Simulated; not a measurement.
## Calculated quadrupolar parameters for Ta₅N₆ at a changed volume

The cell is an entry of the Crystallography Open Database (COD), relaxed with PBE at fixed cell and then changed (volume scaled by 0.96, ions relaxed).

```
Ta N
1.0
     5.10605    0.00000    0.00000
    -2.55302    4.42197    0.00000
     0.00000    0.00000   10.21308
Ta N
10 12
Direct
  0.33333 0.66667 0.00000
  0.66667 0.33333 0.50000
  0.66667 0.33333 0.00000
  0.33333 0.66667 0.50000
  0.32607 0.00000 0.25000
  0.32607 0.32607 0.75000
  0.00000 0.32607 0.25000
  0.67393 0.00000 0.75000
  0.67393 0.67393 0.25000
  0.00000 0.67393 0.75000
  0.33385 0.00000 0.62080
  0.33385 0.33385 0.12080
  0.00000 0.33385 0.62080
  0.66615 0.00000 0.12080
  0.66615 0.66615 0.62080
  0.00000 0.66615 0.12080
  0.00000 0.66615 0.37920
  0.66615 0.66615 0.87920
  0.66615 0.00000 0.37920
  0.00000 0.33385 0.87920
  0.33385 0.33385 0.37920
  0.33385 0.00000 0.87920
```

Atoms are numbered from 1 in the order listed; like atoms form one site, named after its first atom.

Computed with an electronic-structure code: DFT, PBE, plane waves and PAW, scalar-relativistic, 420 eV cutoff, Γ-centred 8×8×4 k-points, Fermi–Dirac smearing 0.05 eV.

Conventions: |V_zz| ≥ |V_yy| ≥ |V_xx|, η = (V_xx − V_yy)/V_zz, C_Q = eQV_zz/h. Directions are in the Cartesian axes of the cell vectors above, for the atom listed; none is given where the gradient is under 0.02 or η is above 0.95.

| site | first atom | first shell | V_zz (10²¹ V/m²) | η | direction of V_zz (x, y, z) |
| --- | --- | --- | --- | --- | --- |
| Ta1 | 1 | 6 N at 2.10 Å | 0.36 | 0.00 | 0.00 0.00 1.00 |
| Ta5 | 5 | 6 N at 2.14–2.18 Å | -7.26 | 0.19 | 1.00 0.00 0.00 |
| N | 11 | 5 Ta at 2.10–2.18 Å | -0.73 | 0.99 | – |

An axis of threefold or higher order runs through Ta1, so V_zz lies along it and η is zero.

The run finds no gap above 0.1 eV (a metal, or nearly one), so the gradients can move by 10 % or more with the k-mesh. Without spin–orbit coupling the gradients at and beside Ta can be off by some per cent, at some sites by more. With these PAW files V_zz is typically within 2 to 3 % of all-electron values, but misses above 10 % occur on Ta. At this changed cell the PBE pressure is 21 GPa. Where η is near 1 the sign of V_zz means little.

Time and hardware: the run behind this (22 atoms in its input) took 14 s on 4 threads of AMD EPYC 9R45 (Zen 5), with a peak memory of 1.4 GiB. The command was `dft run input.yaml --threads 4 --pin off --max-ram 8192MiB --backend cpu --events-out ev --progress --plain --runs-dir out`. The host was shared with other jobs. The program was a development build.
